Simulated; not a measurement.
The calculation used DFT PBE, scalar-relativistic, plane waves, PAW. Settings: cutoff 420 eV, Γ-centred meshes spaced at most about 0.3 Å⁻¹ (2π included), Gaussian smearing. No spin polarisation.

Temperature and zero-point effects are left out.

Task: Which of these relaxed structures of BaHf2O5 is the lowest in energy?
A.

Space group Cmmm (No. 65). a = 4.198 Å, b = 13.352 Å, c = 4.113 Å, α = 90.00°, β = 90.00°, γ = 90.00°
| atom | site | symmetry | x | y | z |
| --- | --- | --- | --- | --- | --- |
| Ba | 2b | mmm | 0.5000 | 0.0000 | 0.0000 |
| Hf | 4j | m2m | 0.0000 | 0.1573 | 0.5000 |
| O | 4i | m2m | 0.0000 | 0.1394 | 0.0000 |
| O | 2d | mmm | 0.0000 | 0.0000 | 0.5000 |
| O | 4j | m2m | 0.5000 | 0.1787 | 0.5000 |

B.

Space group Cmcm (No. 63). a = 3.799 Å, b = 12.321 Å, c = 11.644 Å, α = 90.00°, β = 90.00°, γ = 90.00°
```json
{"atom": "Ba", "site": "4c", "symmetry": "m2m", "x": "0.5000", "y": "0.3022", "z": "0.7500"}
{"atom": "Hf", "site": "8f", "symmetry": "m..", "x": "0.0000", "y": "0.1076", "z": "0.9257"}
{"atom": "O", "site": "8f", "symmetry": "m..", "x": "0.5000", "y": "0.4499", "z": "0.9026"}
{"atom": "O", "site": "8f", "symmetry": "m..", "x": "0.5000", "y": "0.1697", "z": "0.9403"}
{"atom": "O", "site": "4c", "symmetry": "m2m", "x": "0.5000", "y": "0.3429", "z": "0.2500"}
```

C.

Space group Pmm2 (No. 25). a = 3.934 Å, b = 4.034 Å, c = 8.461 Å, α = 90.00°, β = 90.00°, γ = 90.00°
```csv
atom,site,symmetry,x,y,z
Ba,1b,mm2,0.0000,0.5000,0.0912
Hf,1d,mm2,0.5000,0.5000,0.6751
Hf,1c,mm2,0.5000,0.0000,0.3669
O,1a,mm2,0.0000,0.0000,0.3333
O,1b,mm2,0.0000,0.5000,0.7656
O,1d,mm2,0.5000,0.5000,0.4333
O,1c,mm2,0.5000,0.0000,0.6322
O,1c,mm2,0.5000,0.0000,0.1204
```

Result: A. The next of these, B, lies 97 meV/atom higher. Counting O atoms around Ba and Hf (those within 1.25 times the shortest such distance or 1.15 times the sum of covalent radii; a slash parts the counts of unlike sites): A has Ba 12, Hf 6; B has Ba 6, Hf 5; C has Ba 7, Hf 5/6. All come from invented guesses.

Spin–orbit coupling, which can matter for Hf, is left out. Cells relaxed within their symmetry can be saddle points. Some types were kept out of the candidates beforehand, so the set may lack a known form.
